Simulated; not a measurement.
## MnRh: from a trial structure to a relaxed crystal

These are results of DFT PBE, scalar-relativistic, plane waves, PAW, not measurements. Cutoff 420 eV, Γ-centred k mesh, Gaussian smearing, collinear spin, first started from parallel moments.

MnRh was placed on the CuPt (L1_1) structure type (R-3m, No. 166), with Mn in place of Cu, Rh in place of Pt, at a guessed volume.

```
Mn Rh
1.0
     1.35508    0.78236    4.31618
    -1.35508    0.78236    4.31618
     0.00000   -1.56471    4.31618
Mn Rh
1 1
Cartesian
  0.0000 0.0000 0.0000
  0.0000 0.0000 6.4743
```

Steps on the 24×24×24 mesh (2 atoms). 4 of 6 steps are shown, and the free energy counts from the last. Trial steps that were taken back and renewals of the plane-wave basis can be among the rows.

| step | ΔF (meV/atom) | V (Å³/atom) | P (GPa) |
| --- | --- | --- | --- |
| 1 | 15.6 | 13.73 | -0.14 |
| 2 | 2.0 | 13.74 | 0.54 |
| 3 | 0.2 | 13.87 | -0.50 |
| 6 | 0.0 | 13.83 | 0.01 |

A final relaxation ran on a 24×24×24 mesh. The relaxed crystal, R-3m (No. 166):

```
Mn Rh
1.0
     1.38431    0.79923    4.16692
    -1.38431    0.79923    4.16692
     0.00000   -1.59847    4.16692
Mn Rh
1 1
Direct
  0.00000 0.00000 0.00000
  0.50000 0.50000 0.50000
```

* Volume per atom: 13.83 Å³
* Density: 9.48 g/cm³
* Energy over the elements: 0.04 eV/atom
* Gap on the 24×24×24 mesh: 0 eV (a metal)
* Net moment per atom: 1.70 μB
* Largest site moment: 3.12 μB

Energies over the elements count from the elements' standard structures at the same level, with no empirical corrections.

The final run used a 24×24×24 mesh on its 2-atom cell and 0.10 eV smearing. For metals, differences of a few meV/atom aren't resolved.

Symmetry constrained the relaxation, so the result can be a saddle point.

Cost: 2 runs of about 14 core-minutes in all, on Arm Neoverse V1 (shared hosts).